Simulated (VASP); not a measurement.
# PbS: local potentials

PbS, Cmcm (no. 63), 4 atoms in the cell. PBEsol, local potentials; PAW potentials Pb_d, S (PBE set).

## Input

INCAR.step1:
```
SYSTEM = PbS
ALGO = Normal ; EDIFF = 1E-6
ENCUT = 750 ; GGA = PS
ISMEAR = 0 ; KPAR = 4
LASPH = .TRUE. ; LCHARG = .FALSE.
LREAL = .FALSE. ; LVHAR = .TRUE.
LWAVE = .TRUE. ; NBANDS = 28
NELM = 120 ; PREC = Accurate
SIGMA = 0.02
```

INCAR.step2, as INCAR.step1 but for:
```
- LVHAR = .TRUE.
- LWAVE = .TRUE.
+ ISTART = 1
+ LVTOT = .TRUE.
+ LWAVE = .FALSE.
```

KPOINTS:
```
Automatic mesh
0
Gamma
  10 10 9
  0 0 0
```

POSCAR:
```
PbS
1.0
    2.0799526950     -5.9912968650      0.0000000000
    2.0799526950      5.9912968650      0.0000000000
    0.0000000000      0.0000000000      4.2793209400
Pb S
2 2
Direct
    0.1305633500      0.8694366500      0.2500000000
    0.8694366500      0.1305633500      0.7500000000
    0.3547970900      0.6452029100      0.2500000000
    0.6452029100      0.3547970900      0.7500000000
```

Commands (each step's output is kept before the next begins):
```
cat potpaw_PBE.64/Pb_d/POTCAR potpaw_PBE.64/S/POTCAR > POTCAR
cp INCAR.step1 INCAR
mpirun -np 4 vasp_std > vasp.out
cp INCAR.step2 INCAR
mpirun -np 4 vasp_std > vasp.out
```

## Result

- Top filled level over the potential at the emptiest point (eV): -4.49
- Mean exchange-correlation potential (eV): -9.78
- Exchange-correlation potential at the emptiest point (eV): -5.64

Limits: the top filled level is the valence top on the mesh where the run has a gap and the Fermi level where it has none, and both move with the k mesh.

VASP 6.6.1 took 268 s on 4 cores (Intel Xeon Platinum 8259CL @ 2.50GHz (Skylake/Cascade Lake)), a shared host.
